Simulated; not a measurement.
## Structure relaxation of Al₂H

The calculation used an electronic-structure code, DFT PBE, scalar-relativistic, plane waves, PAW. Cutoff 420 eV, Γ-centred k mesh, Gaussian smearing, no spin polarisation in the final step.

Al₂H was placed on the AlB2 structure type (P6/mmm, No. 191), with H in place of Al, Al in place of B, at a guessed volume.

```xyz
3
Lattice="3.3092 0.0000 0.0000 -1.6546 2.8659 0.0000 0.0000 0.0000 3.5731" Properties=species:S:1:pos:R:3 pbc="T T T"
Al    0.0000    1.9106    1.7865
Al    1.6546    0.9553    1.7865
H     0.0000    0.0000    0.0000
```

Cell and atoms relax at zero pressure; the relaxation can't lower the symmetry of the start. After a coarse first stage the cell is made exact in the group found at 0.06 Å.

Energies over the elements count from the elements' standard structures at the same level (H₂ as a molecule), with no empirical corrections.

(1) Which crystal results?

(2) What are its volume, energy, density and gap?

Results:

(1) It keeps P6/mmm (No. 191), but not the shape of the type it started on. Conventional cell: a = 4.514 Å, c = 2.663 Å. Al has 5 Al at 2.61–2.66 Å and 6 H at 2.93 Å; H is coordinated by 2 H at 2.66 Å and 12 Al at 2.93 Å.

Space group P6/mmm (No. 191). a = 4.514 Å, b = 4.514 Å, c = 2.663 Å, α = 90.00°, β = 90.00°, γ = 120.00°
```
atom site symmetry x y z
  Al    2d      -6m2  0.3333  0.6667  0.5000
   H    1a     6/mmm  0.0000  0.0000  0.0000
```

(2) The volume per atom is 15.7 Å³ and the density is 1.9 g/cm³. The energy over the elements is 0.80 eV/atom. The gap on the 12×12×18 mesh is 0 eV (a metal).

The final run used a 12×12×18 mesh on its 3-atom cell and 0.10 eV smearing. For metals, differences of a few meV/atom aren't resolved. Weakly bound directions are ill-defined at this level, which has no dispersion term. Symmetry constrained the relaxation, so the result can be a saddle point.

Cost: 3 runs of about 0.26 core-minutes in all, on Intel Xeon 6975P-C (Granite Rapids) (shared hosts).